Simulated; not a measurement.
Charge transition levels of Si started on a Ga site in wurtzite GaN

Supercell of 96 atoms (a = 9.548 Å, b = 11.025 Å, c = 10.371 Å, α = 90.00°, β = 90.00°, γ = 90.00°), the single k point (¼, ¼, ¼) without its symmetry partners, the program with PAW and plane waves, without spin–orbit coupling. Each charge state was relaxed with PBEsol; where several starts ran, each row takes the lowest. The valence top and gap of the host come from its small cell on a dense mesh, lined up by the mean potential. Energies hold the monopole and alignment terms (assumed dielectric constant 9.5) and put the Fermi level at the host's valence top.

Measured values that the calculation tries to reproduce:

- GaN: 27 meV; ionisation energy of isolated Si shallow donor (D0) below conduction band minimum, low-concentration limit; Extrapolated to the low-doping limit from Hall activation energies of Si-doped samples; the lightest doped sample itself gives about 21.5 meV (Properties of metal-insulator transition and electron spin relaxation in GaN:Si, 2010)

PBEsol (host gap 1.87 eV):

```tsv
charge	energy less that of q = +1 (eV)	moment (μB)	nearest atoms to the placed atom or the middle of the vacant sites (Å)
+1	0.000	0 (no spin)	N 1.78, N 1.79, N 1.79, N 1.79
0*	2.619	0.0	N 1.78, N 1.79, N 1.79, N 1.79
−1*	5.542	0 (no spin)	N 1.78, N 1.79, N 1.79, N 1.79
```

Problem. Where do the PBEsol transition levels lie? A level (q/q′) is [E(q′) − E(q)]/(q − q′).

Solution. Among the charges computed, from the valence top: (+1/0) at 2.62 eV (with a starred state), above the gap; (0/−1) at 2.92 eV (with a starred state), above the gap.

* the charge sits partly or wholly in a band of the host, so this cell can't place a level with this state, and a match or miss with it says little.

A level within a few tenths of an eV of an edge may be shallow, or near the edge only because that functional's gap is too small. A cell of this size at one k point can't place a shallow carrier.

Semilocal functionals tend to spread a hole or an electron that a hybrid traps.

A level outside the gap means that one of its two charge states isn't stable for a Fermi level in the gap, in this cell.

Against the measurements:

```csv
level of theory,level,counted,calculated (eV),measured (eV),miss (eV),"wall time of one state, shared host"
PBEsol,(+1/0),below this functional's conduction edge,-0.75 (outside this gap) (with a marked state),0.027,-0.78,6.8 s on NVIDIA GB200 (relaxation)
```

Temperature, zero-point motion and, unless named, spin–orbit coupling are missing from the calculation, and the cell is finite; a miss isn't the functional's alone. A depth counted from an edge carries the error of the functional's gap, so a match can rest on a cancellation.

The calculation gives the picture expected of an effective-mass donor, though not its binding energy. Silicon brings one valence electron more than gallium, and its four short, strong bonds to nitrogen need only the other three. The surplus electron probably enters the host's conduction band, which is built largely from Ga 4s and N s states, rather than an orbital on silicon. The Si–N distances fit this: they stay at 1.78 to 1.79 Å in all three charge states, so the added electrons leave the bonds essentially untouched.

The (+1/0) level at 2.62 eV, well above the conduction edge, conflicts with the known shallow donor just below it. The likely cause is the sampling: GaN's conduction band rises steeply from its minimum at Γ, and the electron is placed at a k point away from Γ, while the edge is taken from the dense mesh. The undistorted −1 geometry doesn't exclude a separate DX-type minimum with a broken Si–N bond.
